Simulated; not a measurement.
**Trial structures of Mg₂ZnTe₃: starts and ends**

These are results of DFT PBE, scalar-relativistic, plane waves, PAW, not measurements. All cells share a 420 eV cutoff and Γ-centred k meshes spaced at most about 0.3 Å⁻¹ (about 0.25 or finer for metals, 2π included). No spin polarisation in the final relaxations.

Each guess was relaxed in cell and atoms at zero pressure, within the symmetry of its start. These are static total energies at zero pressure. Coordination counts Te atoms around Mg and Zn (those within 1.25 times the shortest such distance or 1.15 times the sum of covalent radii). For orderings, «n of Z unlike» gives the unlike atoms among the Z nearest shared sites at the start, averaged over those sites.

```tsv
guess	made from	start group	V start (Å³/atom)	end group	V end (Å³/atom)	coordination at the end	gap on mesh (eV)	E over the lowest end (meV/atom)
1	Mg/Zn on nickel arsenide sites, 1.3 of 2 unlike	P6_3/mmc	25.4	P6_3/mmc	25.9	Mg 6, Zn 6	0.07	136
2	Mg/Zn on wurtzite sites, 4.0 of 12 unlike	P6_3mc	25.4	P6_3mc	32.8	Mg 4, Zn 4	1.41	0
3	Mg/Zn on rock salt sites, 5.3 of 12 unlike	I4/mmm	25.4	I4/mmm	25.9	Mg 6, Zn 6	0	149
4	Mg/Zn on rock salt sites, 4.0 of 12 unlike	P-3m1	25.4	?	?	?	?	?
```

Guess 4 as it starts:

```cif
data_structure
_symmetry_space_group_name_H-M 'P-3m1'
_symmetry_Int_Tables_number 164
_cell_length_a 4.1567
_cell_length_b 4.1567
_cell_length_c 10.1819
_cell_angle_alpha 90.000
_cell_angle_beta 90.000
_cell_angle_gamma 120.000
_cell_volume 152.36
loop_
_atom_site_label
_atom_site_type_symbol
_atom_site_symmetry_multiplicity
_atom_site_Wyckoff_symbol
_atom_site_fract_x
_atom_site_fract_y
_atom_site_fract_z
_atom_site_occupancy
Mg1 Mg 2 d 0.33333 0.66667 0.66667 1
Zn1 Zn 1 a 0.00000 0.00000 0.00000 1
Te1 Te 2 d 0.66667 0.33333 0.83333 1
Te2 Te 1 b 0.00000 0.00000 0.50000 1
```

**Question.** Predict the end of this guess and its energy over the lowest end.

**Answer.** It ends in Mg and Zn ordered on rock salt sites, space group P-3m1 (No. 164), with a = 4.173 Å, c = 10.291 Å, 25.9 Å³/atom and no gap. It lies 153 meV/atom over the lowest end, within the noise of guess 3 and so the highest of the set. Counting Te atoms around Mg and Zn, this end has Mg 6, Zn 6 and the lowest (guess 2) has Mg 4, Zn 4.

```cif
data_structure
_symmetry_space_group_name_H-M 'P 1'
_symmetry_Int_Tables_number 1
_cell_length_a 4.1730
_cell_length_b 4.1730
_cell_length_c 10.2911
_cell_angle_alpha 90.000
_cell_angle_beta 90.000
_cell_angle_gamma 120.000
_cell_volume 155.20
loop_
_atom_site_label
_atom_site_type_symbol
_atom_site_fract_x
_atom_site_fract_y
_atom_site_fract_z
_atom_site_occupancy
Mg1 Mg 0.33333 0.66667 0.66872 1
Mg2 Mg 0.66667 0.33333 0.33128 1
Zn1 Zn 0.00000 0.00000 0.00000 1
Te1 Te 0.66667 0.33333 0.84123 1
Te2 Te 0.33333 0.66667 0.15877 1
Te3 Te 0.00000 0.00000 0.50000 1
```

Energies over the elements count from the elements' standard structures at the same level, with no fitted energy shifts.

**Question.** Is the lowest end bound against the elements?

**Answer.** Yes: its formation energy is −0.727 eV/atom. It lies below the elements, which doesn't yet make it stable against other compounds or structures.

The k mesh leaves some 4 meV/atom of noise in the energy of each metallic cell. Spin–orbit coupling, which can matter for Te, is left out. Kohn–Sham gaps at this level usually fall short of measured ones. The missing spin–orbit coupling can work the other way here. The reference form of Te is held partly by dispersion forces, which this level lacks. Cells relaxed within their symmetry can be saddle points. A lower structure may well exist outside this small set. Some structure types and database cells were kept out of the candidates from the start, so a known form may be missing.

Timing: 4 of the runs behind this (PBE cell relaxation; inputs of 6 to 12 atoms) needed 2.4 to 7.7 min of wall time each, on one thread of Intel Xeon Platinum 8259CL (Skylake/Cascade Lake). Launch command: `dft run input.yaml --threads 1 --pin off --max-ram 2560MiB --backend cpu --events-out ev --progress --plain --runs-dir out`. The hosts were shared, so the times are rough. The program was a development build.
